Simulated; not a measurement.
Cu Kα1 powder pattern (kinematic, no thermal factors).
2θ (°) (relative intensity): 12.99 (1), 21.74 (4), 38.93 (31), 39.19 (2), 39.68 (2), 39.95 (3), 41.21 (5), 44.31 (15), 45.02 (100), 47.50 (19), 49.02 (9), 50.31 (3), 56.80 (1), 60.43 (10), 64.29 (6), 70.50 (18), 70.67 (1), 71.19 (1), 77.27 (3), 82.07 (5), 83.58 (3), 84.06 (1), 87.15 (10), 87.17 (11), 87.67 (13), 89.46 (3)

The pattern is computed from a structure relaxed with DFT PBE, scalar-relativistic, plane waves, PAW. Collinear spin, ending at 1.3 μB a primitive cell. Its elements are Al, Ni.

Task: Give the structure.

Result: Al₂Ni₃.
Space group P-6m2 (No. 187). a = 2.669 Å, b = 2.669 Å, c = 20.425 Å, α = 90.00°, β = 90.00°, γ = 120.00°
```tsv
atom	site	symmetry	x	y	z
Al	1c	-6m2	0.3333	0.6667	0.0000
Al	2i	3m.	0.6667	0.3333	0.8797
Al	1f	-6m2	0.6667	0.3333	0.5000
Ni	2h	3m.	0.3333	0.6667	0.5932
Ni	2h	3m.	0.3333	0.6667	0.7867
Ni	2i	3m.	0.6667	0.3333	0.6898
```

A pattern alone doesn't exclude other cells with like lines; this is the one computed.

Another cell of Al2Ni3 relaxed alike, in F222, lies 98 meV/atom lower, so this cell isn't the stable form at this level.

It was reached by relaxing an invented guess, and it needn't be the stable form of this composition.

Run times: 3 of the runs behind this (inputs of 5 to 10 atoms) took 2 to 5.7 min of wall time each, on 4 threads of Arm Neoverse V1. Launch command: `dft run input.yaml --threads 4 --pin off --max-ram 8192MiB --backend cpu --events-out ev --progress --plain --runs-dir out`. The hosts were shared, and the program was a development build.
